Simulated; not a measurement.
# Ge started on a Zn site in zincblende ZnS, 64 atoms, charge 0

All numbers come from an electronic-structure code (PAW, plane waves, no spin–orbit coupling) at the single k point (¼, ¼, ¼) without its symmetry partners. The atoms were relaxed with PBEsol in a fixed cell; other functionals are single points on those atoms unless said otherwise. The valence top and gap of the host come from its small cell on a dense mesh, with the band extrema sought between the mesh points, lined up by the mean potential, PBEsol gap 2.09 eV, HSE06 gap 3.46 eV.

Relaxed structure:

```
Zn Ge S
1.0
    10.71254    0.00000    0.00000
     0.00000   10.71254    0.00000
     0.00000    0.00000   10.71254
Zn Ge S
31 1 32
Direct
  0.00115 0.00044 0.00054
  0.99877 0.99795 0.50049
  0.99875 0.50036 0.99809
  0.00211 0.50050 0.50061
  0.50117 0.99797 0.99809
  0.50124 0.00148 0.50062
  0.50124 0.50051 0.00155
  0.25165 0.25089 0.00219
  0.24830 0.24770 0.50331
  0.24999 0.75138 0.00069
  0.24599 0.75701 0.50214
  0.75200 0.24926 0.00068
  0.75777 0.24524 0.50205
  0.75078 0.75013 0.99904
  0.74957 0.74895 0.49861
  0.25167 0.00214 0.25102
  0.24999 0.00059 0.75145
  0.24832 0.50322 0.24776
  0.24586 0.50212 0.75724
  0.75202 0.00060 0.24936
  0.75077 0.99899 0.75019
  0.75785 0.50205 0.24523
  0.74960 0.49856 0.74903
  0.00274 0.25087 0.25099
  0.00126 0.24926 0.75142
  0.00126 0.75135 0.24938
  0.99962 0.75013 0.75019
  0.50393 0.24769 0.24776
  0.50253 0.24546 0.75696
  0.50259 0.75689 0.24554
  0.49916 0.74891 0.74898
  0.48826 0.48666 0.48705
  0.12598 0.12521 0.12533
  0.12255 0.12182 0.62565
  0.12257 0.62557 0.12195
  0.12616 0.62580 0.62589
  0.62624 0.12178 0.12188
  0.62650 0.12555 0.62590
  0.62650 0.62581 0.12561
  0.62343 0.62282 0.62287
  0.37658 0.37586 0.12728
  0.36279 0.36255 0.64508
  0.37435 0.87812 0.12282
  0.37557 0.87675 0.62563
  0.87894 0.37357 0.12267
  0.87739 0.37485 0.62564
  0.87535 0.87462 0.12385
  0.87368 0.87299 0.62460
  0.37659 0.12722 0.37599
  0.37438 0.12267 0.87825
  0.36314 0.64469 0.36276
  0.37558 0.62556 0.87685
  0.87894 0.12257 0.37372
  0.87534 0.12374 0.87473
  0.87740 0.62555 0.37496
  0.87370 0.62449 0.87309
  0.12783 0.37584 0.37593
  0.12338 0.37353 0.87827
  0.12345 0.87812 0.37366
  0.12448 0.87462 0.87473
  0.64624 0.36195 0.36190
  0.62623 0.37484 0.87678
  0.62623 0.87673 0.37494
  0.62522 0.87296 0.87304
```

Chemical potentials μ are those of reference phases of the elements at zero temperature by the same functional (the usual solids, diamond for C, grey Sn, and the molecules H2, N2, O2, F2, Cl2, Br2 and S8).

| functional | E(defect) − E(host) − Σ nμ + q·E_VBM (eV) | monopole (eV) | alignment (eV) | formation energy at E_F = VBM (eV) | moment (μB) | wall time, shared host |
| --- | --- | --- | --- | --- | --- | --- |
| PBEsol | 2.28 | 0.00 | 0.00 | 2.28 | 0 (no spin) | 8 s on NVIDIA GB300 (relaxation) |

Problem. Estimate the formation energy and moment that HSE06 gives on these atoms.

Solution. 3.03 eV at E_F = VBM, moment 0 (no spin).

HSE06 one-electron levels near the gap (the ten most localised at most), from the host's valence top:

| level (eV) | spin | filling | atoms sharing it | element of the atom with most weight |
| --- | --- | --- | --- | --- |
| -0.13 | both | 2.00 | 47.8 | spread |
| -0.13 | both | 2.00 | 47.8 | spread |
| 1.37 | both | 2.00 | 7.1 | Ge |

All elements are taken at their own reference at once; growth conditions shift these energies, within the limits that competing phases set.

One k point and a cell of this size can leave errors of several tenths of an eV in such numbers.
